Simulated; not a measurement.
# Structures of CoHg3: which is lowest?

Plane-wave DFT with scalar-relativistic PAW potentials, cutoff 420 eV, Γ-centred meshes chosen by cell and gap, Gaussian smearing with energies taken to zero width. Every cell was relaxed (cell and atoms) in a run of its own, within the symmetry of its start. Functional: PBE.

Relaxed structures (starts from databases or built by putting these elements on another compound's sites):
A. Pm-3m, 4 atoms in the computed cell, a = 4.266 Å; sites (symmetry × multiplicity) Co m-3m × 1, Hg 4/mm.m × 3; start: built
B. Pm-3n, 8 atoms in the computed cell, a = 5.489 Å; sites (symmetry × multiplicity) Co m-3. × 2, Hg -4m.2 × 6; start: built

Question: Rank them by energy. Could pressure change the order?

Answer:
```tsv
structure	group	E − E(lowest) (meV/atom)	V (Å³/atom)	gap on mesh (eV)
A	Pm-3m	0.0	19.42	0.00
B	Pm-3n	100	20.67	0.00
```

A is lowest, 100 meV/atom under B. The lowest is also the densest of these, so pressure wouldn't bring one of the others in at first order. Other structures may lie lower than all of these, and vibrations aren't counted.

Spin-orbit coupling is left out, which matters for the bands of heavy elements. Magnetic cells started from one order each; another order can shift an energy by tens of meV per atom.

Cost: of two timed runs behind this (PBE cell relaxation; inputs of 4 to 8 atoms), the shorter took 72 s of wall time and the longer 2.8 min, on one thread of Intel Xeon Platinum 8488C (Sapphire Rapids). Launch command: `dft run input.yaml --threads 1 --pin off --max-ram 2560MiB --backend cpu --events-out ev --progress --plain --runs-dir out`. The hosts were shared, so the times are rough. The program was a development build.
